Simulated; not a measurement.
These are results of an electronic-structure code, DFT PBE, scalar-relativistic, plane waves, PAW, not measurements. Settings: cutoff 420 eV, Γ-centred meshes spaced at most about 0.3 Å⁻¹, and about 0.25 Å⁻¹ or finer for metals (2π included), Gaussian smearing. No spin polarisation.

Temperature and zero-point effects are left out.

Two forms of Ga2Ge2Se3 were relaxed alike.

A.

```yaml
crystal:
  lattice:
    - [-4.37003, 4.37003, 4.37003]
    - [4.37003, -4.37003, 4.37003]
    - [4.37003, 4.37003, -4.37003]
  atoms:
    - { symbol: Ga, position: [0.37777, 0.37777, 0.37777] }
    - { symbol: Ga, position: [0.50000, 0.00000, 0.12223] }
    - { symbol: Ga, position: [0.12223, 0.50000, 0.00000] }
    - { symbol: Ga, position: [0.00000, 0.12223, 0.50000] }
    - { symbol: Ge, position: [0.00000, 0.57700, 0.50000] }
    - { symbol: Ge, position: [0.92300, 0.92300, 0.92300] }
    - { symbol: Ge, position: [0.50000, 0.00000, 0.57700] }
    - { symbol: Ge, position: [0.57700, 0.50000, 0.00000] }
    - { symbol: Se, position: [0.39020, 0.64020, 0.75000] }
    - { symbol: Se, position: [0.85980, 0.25000, 0.10980] }
    - { symbol: Se, position: [0.25000, 0.10980, 0.85980] }
    - { symbol: Se, position: [0.10980, 0.85980, 0.25000] }
    - { symbol: Se, position: [0.64020, 0.75000, 0.39020] }
    - { symbol: Se, position: [0.75000, 0.39020, 0.64020] }
```

B.

```yaml
crystal:
  lattice:
    - [7.18727, -1.96564, 0.00000]
    - [7.18727, 1.96564, 0.00000]
    - [-0.74514, 0.00000, 5.90661]
  atoms:
    - { symbol: Ga, position: [0.60137, 0.60137, 0.31519] }
    - { symbol: Ga, position: [0.39863, 0.39863, 0.68481] }
    - { symbol: Ge, position: [0.13349, 0.13349, 0.92389] }
    - { symbol: Ge, position: [0.86651, 0.86651, 0.07611] }
    - { symbol: Se, position: [0.28296, 0.28296, 0.25985] }
    - { symbol: Se, position: [0.71705, 0.71705, 0.74015] }
    - { symbol: Se, position: [0.00000, 0.00000, 0.50000] }
```

Problem. Which is lower in energy, and by how much?

Solution. B is lower, by 109 meV/atom. A has space group I2_13 (No. 199), 23.8 Å³/atom and a gap of 0.10 eV on its mesh; B has space group C2/m (No. 12), 23.8 Å³/atom and no gap. Counting Ge or Se atoms around Ga (for each partner element, those within 1.25 times its shortest distance or 1.15 times the sum of covalent radii, where it is the nearest in units of that sum or under 1.3; a plus sign parts groups by distance over the sum of covalent radii), A has Ga 3+3 and B has Ga 7. Both come from invented guesses. The lowest form computed isn't among them: it has space group P3m1 (No. 156), 26.0 Å³/atom and lies 24 meV/atom below the best shown.

Kohn–Sham gaps at this level usually fall short of measured ones. Cells relaxed within their symmetry can be saddle points. Some structure types and database cells were kept out of the candidates from the start, so a known form may be missing.
